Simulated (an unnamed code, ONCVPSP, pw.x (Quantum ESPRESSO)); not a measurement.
## hydrogen: does the ONCV potential hold in the solid?

hydrogen (H), optimised norm-conserving Vanderbilt (ONCV), made with ONCVPSP 4.0.1 (PBE, scalar-relativistic). Core none, reference 1s1. Waves: 1s: rc 1.40 bohr, ncon 5, nbas 9, qcut 8.6 1/bohr, 2 projectors, debl 3.9 Ha; p scattering state at 0.19 Ha: rc 1.50 bohr, ncon 3, nbas 7, qcut 6.5 1/bohr, 2 projectors, debl 2 Ha. Local part: polynomial inside 1.10 bohr (lpopt 5, dvloc0 6 Ha). Core correction: none.

Atomic tests: cutoffs needed: 16 Ha and 23 Ha (the cutoffs (Ha) at which the residual kinetic energy of the hardest occupied pseudo-wave falls to 1 and 0.1 mHa per electron); ghost test: no bound ghost flagged; no localised positive-energy state flagged.

Crystal test: diamond H in pw.x 7.5, no spin, 15³ k-points, Fermi–Dirac smearing 0.01 Ry, cutoffs 55/220 Ry. The reference is all-electron LAPW (unnamed code) with the same functional, mesh and smearing; V0 and B0 come from Birch–Murnaghan fits to the pressures at five volumes. Errors are pseudo minus all-electron; Δ is the rms difference of the E(V) curves that follow from these fits, minima aligned, over ±6 % about the mean V0. Mesh and smearing are coarse, so the numbers serve the comparison and aren't converged zero-temperature values; the lattice is a test structure that the element need not adopt.

All-electron: a0 = 3.013 Å (V0 = 3.42 Å³/atom), B0 = 91.2 GPa.

How far does the potential miss the all-electron equation of state?

mean pressure error (GPa): +2.24; a0 (Å): 3.037; a0 error (%): +0.79; B0 error (%): +0.7; Δ (meV/atom): 1.6. The largest radius (1.50 bohr) exceeds half the bond length (1.23 bohr), so the spheres overlap, which is one possible source of error among others. This is a poor potential for the solid.

```tsv
V (Å³/atom)	P all-electron (GPa)	P pseudo (GPa)
3.256	4.83	7.49
3.341	2.18	4.61
3.427	-0.21	2.02
3.513	-2.36	-0.32
3.598	-4.29	-2.42
```

At the middle volume, how do free energy and pressure move when the wave cutoff is lowered (ecutrho kept at four times it)?

| cutoff (Ry) | shift of F (meV/atom) | shift of P (GPa) |
| --- | --- | --- |
| 25 | +87.6 | -7.19 |
| 33 | +28.2 | -3.37 |
| 44 | +3.7 | -0.71 |

The 8 pw.x runs together took about 16 s on one core of a shared server CPU.
